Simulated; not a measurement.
Computed with an electronic-structure code, DFT PBE, scalar-relativistic, plane waves, PAW. Cutoff 420 eV, Γ-centred meshes of about 0.25 Å⁻¹ or finer for metals and 0.3 Å⁻¹ for insulators (2π included), Gaussian smearing. No spin polarisation.

Relaxed structures of Cd₃O₂, with energies over the first row. Coordination counts O atoms around Cd (those within 1.25 times the shortest such distance or 1.15 times the sum of covalent radii, 1.27 where that leaves under three; a plus sign parts nearer from farther groups; the shortest distance is added where it exceeds 1.18 times the sum of covalent radii; a slash parts the counts of unlike sites).

| # | form | sites | V (Å³/atom) | coordination | ΔE (meV/atom) |
| --- | --- | --- | --- | --- | --- |
| 1 | anti-tetradymite type, R-3m | Cd 6c, 3a; O 6c | 15.5 | Cd 3/6 | 0 |
| 2 | P4/nmm | Cd 2c, 2c, 2c; O 2c, 2c | 17.1 | Cd 4 from 3.9 Å/5/6 | 72 |
| 3 | P-3m1 | Cd 2c, 1a; O 2d | 16.4 | Cd 3/6 | 90 |
| 4 | I4/mmm | Cd 4e, 2a; O 4e | 16.9 | Cd 2 from 2.7 Å/5 | 98 |
| 5 | Immm | Cd 4i, 2a; O 4j | 16.0 | Cd 2+2/4 | 101 |

A further structure, relaxed alike:

Space group P-3m1 (No. 164). a = 3.359 Å, b = 3.359 Å, c = 7.993 Å, α = 90.00°, β = 90.00°, γ = 120.00°
```json
{"atom": "Cd", "site": "1a", "symmetry": "-3m.", "x": "0.0000", "y": "0.0000", "z": "0.0000"}
{"atom": "Cd", "site": "2d", "symmetry": "3m.", "x": "0.6667", "y": "0.3333", "z": "0.3509"}
{"atom": "O", "site": "2d", "symmetry": "3m.", "x": "0.6667", "y": "0.3333", "z": "0.8261"}
```

Problem. Where does it fall in the ranking, and at what energy?

Solution. It falls between rows 1 and 2, 25 meV/atom above row 1, with space group P-3m1 (No. 164) and 15.6 Å³/atom. Counting O atoms around Cd, this cell and row 1 both have Cd 3/6. Cd on a site of symmetry -3m is surrounded by 6 O at 2.39 Å; Cd on a site of symmetry 3m is surrounded by 3 O at 2.40 Å; O has 6 Cd at 2.39–2.40 Å.

For metals, differences of a few meV/atom aren't resolved. Trial moments fell under 0.15 μB along the way in R-3m, P-3m1, P4/nmm, I4/mmm and Immm; another start might hold them. Cells relaxed within their symmetry can be saddle points.

Wall times, where recorded: PBE single point (12 runs, 5 to 10 atoms), 8.8 to 43 s each on one thread; PBE cell relaxation (6 runs, 5 to 10 atoms), 47 s to 5.7 min each on one thread; PBE phonon run, 17 min on 3 threads. They ran on Arm Neoverse V2. Launch command of the longest: `dft run input.yaml --threads 3 --pin off --max-ram 7680MiB --backend cpu --events-out ev --progress --plain --runs-dir out`. The times give a sense of scale, and aren't a controlled comparison. The hosts were shared, so the times are rough. The program was a development build.
